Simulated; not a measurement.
The cell below belongs to a search over invented structures; it isn't taken from experiment.

Input and command of a plane-wave DFT calculation:

```yaml
crystal:
  lattice:
    - [-2.1251656805, 2.1251656805, 5.301433022]
    - [2.1251656805, -2.1251656805, 5.301433022]
    - [2.1251656805, 2.1251656805, -5.301433022]
  atoms:
    - { symbol: Tm, position: [0.0, 0.0, 0.0] }
    - { symbol: Ge, position: [0.3773330296, 0.3773330296, 0.0] }
    - { symbol: Ge, position: [0.6226669704, 0.6226669704, 0.0] }
    - { symbol: Rh, position: [0.25, 0.75, 0.5] }
    - { symbol: Rh, position: [0.75, 0.25, 0.5] }
basis:
  ecutwfc: 690
kpoints:
  mp_grid: { grid: [10, 10, 10] }
hamiltonian:
  xc: pbe
  pseudopotentials:
    kind: paw
    paw: { Tm: "pseudopotentials/pbe/nc/lanthanide_3plus/Tm.nc.paw" }
scf:
  occupations: { method: gaussian, width: 0.1 }
output:
  forces: true
  stress: true
  eigenvalues: true
  write_density: true
  write_potential: true
  elf: true
  volumetric_format: npy
relax:
  adjacent_minimum: "off"
  f_tol: 0.01
  max_steps: 30
  cell: { stress_tol: 0.1, fix: [volume] }
```

```bash
dft run input.yaml --threads 1 --pin off --max-ram 2816MiB --backend cpu --events-out ev --progress --plain --runs-dir out
```

Processor: Arm Neoverse V1, 1 thread, on a host shared with other jobs.

**Question.** How long does it run, and how much memory does it take?

**Answer.** About 3.8 min, peak memory 0.89 GiB. It solves 44 bands at 102 k points (after reduction by symmetry) with about 3919 plane waves, in 29 SCF iterations over 4 ionic steps.

With its 4f electrons in the core of a norm-conserving potential, the lanthanide is trivalent by construction, without f bands, f moments or other valences.
